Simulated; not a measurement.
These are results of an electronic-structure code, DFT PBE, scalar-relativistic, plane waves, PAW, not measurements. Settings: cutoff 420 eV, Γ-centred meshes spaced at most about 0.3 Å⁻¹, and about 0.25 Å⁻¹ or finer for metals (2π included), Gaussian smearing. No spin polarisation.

Temperature and zero-point effects are left out.

Compare these two cells of Ti₂GeS₃, each relaxed at this level.

A.

```yaml
crystal:
  lattice:
    - [3.32319, 0.00000, 0.00000]
    - [-1.66159, 2.87796, 0.00000]
    - [0.00000, 0.00000, 10.40023]
  atoms:
    - { symbol: Ti, position: [0.00000, 0.00000, 0.34344] }
    - { symbol: Ti, position: [0.00000, 0.00000, 0.65656] }
    - { symbol: Ge, position: [0.00000, 0.00000, 0.00000] }
    - { symbol: S, position: [0.66667, 0.33333, 0.19875] }
    - { symbol: S, position: [0.66667, 0.33333, 0.80125] }
    - { symbol: S, position: [0.66667, 0.33333, 0.50000] }
```

B.

```yaml
crystal:
  lattice:
    - [3.41409, 0.00000, 0.00000]
    - [-1.70704, 2.95669, 0.00000]
    - [0.00000, 0.00000, 10.70921]
  atoms:
    - { symbol: Ti, position: [0.66667, 0.33333, 0.62928] }
    - { symbol: Ti, position: [0.33333, 0.66667, 0.37073] }
    - { symbol: Ge, position: [0.00000, 0.00000, 0.00000] }
    - { symbol: S, position: [0.33333, 0.66667, 0.76837] }
    - { symbol: S, position: [0.66667, 0.33333, 0.23163] }
    - { symbol: S, position: [0.00000, 0.00000, 0.50000] }
```

Question: Which would you expect to be lower, and how large is the difference?

Answer: A is lower, by 101 meV/atom. A has Ti and Ge ordered on tungsten carbide sites, space group P-6m2 (No. 187), 16.6 Å³/atom and no gap on its mesh; B has space group P-3m1 (No. 164), 18.0 Å³/atom and no gap. Counting Ge or S atoms around Ti (for each partner element, those within 1.25 times its shortest distance or 1.15 times the sum of covalent radii, where it is the nearest in units of that sum or under 1.3; a plus sign parts groups by distance over the sum of covalent radii), A has Ti 6+1 and B has Ti 6. Both come from invented guesses. The lowest form computed isn't among them: it has space group P6_3/mmc (No. 194), 18.1 Å³/atom and lies 36 meV/atom below the best shown.

Weakly bound directions are ill-defined at this level, which has no dispersion term (P-3m1), and this can change margins and order among such cells. Cells relaxed within their symmetry can be saddle points. Some candidate types were left out of the draw beforehand, so a known form may be missing.
